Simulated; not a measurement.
**Equation of state of germanium, bcc**

Level of theory: DFT, BLYP, plane waves (420 eV) with PAW, scalar-relativistic. The PAW files were generated under PBE, with cores re-solved for the functional.

The cell is scaled uniformly from the relaxed one, with fractional coordinates and shape fixed. Energies are extrapolated to zero smearing, pressures are those at the given smearing. Magnetic state: spin not included.

```tsv
V (Å³/atom)	E − E₀ (meV/atom)	P (GPa)
18.960	51.5	7.64
19.822	19.7	4.40
20.684	3.6	1.82
21.545	0.2	-0.25
22.407	6.9	-1.92
23.269	21.7	-3.25
24.131	43.0	-4.32
```

(1) Fit a third-order Birch-Murnaghan equation.

Results:

(1) V₀ = 21.38 Å³/atom, B₀ = 48 GPa, B₀′ = 4.5.

Run times: 7 timed runs behind this (BLYP equation of state) needed 0.67 to 1.1 s of wall time each (median 0.8 s), on 2 threads (processor not recorded). The program was a development build.
